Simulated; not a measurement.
The calculation used an electronic-structure code, DFT PBE, scalar-relativistic, plane waves, PAW. Settings: cutoff 420 eV, Γ-centred meshes spaced at most about 0.3 Å⁻¹, and about 0.25 Å⁻¹ or finer for metals (2π included), Gaussian smearing. No spin polarisation.

These are static total energies at zero pressure.

Compare these two cells of ScTeAs3, each relaxed at this level.

A.

```xyz
10
Lattice="4.9889 0.0000 0.0000 -2.4945 4.3206 0.0000 0.0000 0.0000 11.1536" Properties=species:S:1:pos:R:3 pbc="T T T"
Sc    0.0000    0.0000    0.0000
Sc    0.0000    0.0000    5.5768
Te    0.0000    2.8804    2.7884
Te    2.4945    1.4402    8.3652
As    0.0000    0.0000    2.7884
As    0.0000    0.0000    8.3652
As    0.0000    2.8804   11.0113
As    2.4945    1.4402    5.4345
As    0.0000    2.8804    5.7191
As    2.4945    1.4402    0.1423
```

B.

```xyz
5
Lattice="4.3365 0.0000 0.0000 -2.1682 3.7555 0.0000 0.0000 0.0000 7.5565" Properties=species:S:1:pos:R:3 pbc="T T T"
Sc    0.0000    0.0000    1.5653
Te    2.1682    1.2518    5.8028
As    0.0000    2.5037    0.4755
As    2.1682    1.2518    2.8881
As    0.0000    0.0000    4.3814
```

Task: Which form is favoured at zero pressure, and by what margin per atom?

Result: B is lower, by 56 meV/atom. A has space group P6_3/mmc (No. 194), 24.0 Å³/atom and no gap on its mesh; B has space group P3m1 (No. 156), 24.6 Å³/atom and no gap. Counting As atoms around Sc and Te (those within 1.25 times the shortest such distance or 1.15 times the sum of covalent radii, 1.27 where that leaves under three; a plus sign parts nearer from farther groups), A has Sc 8, Te 5 and B has Sc 7, Te 4+3. In A, Sc has 8 As at 2.79–2.88 Å; Te is surrounded by 5 As at 2.88–2.93 Å; As on a site of symmetry -6m2 has 2 Sc at 2.79 Å and 3 Te at 2.88 Å; 1 more site not described. In B, Sc is surrounded by 7 As at 2.73–2.83 Å; Te is surrounded by 4 As at 2.88–2.91 Å and 3 As at 3.35 Å; As on its first site has 3 Sc at 2.73 Å, 3 Te at 3.35 Å and 3 As at 3.48 Å; 2 more sites not described. Both come from invented guesses.

Spin–orbit coupling, which can matter for Te, is left out. Cells relaxed within their symmetry can be saddle points.
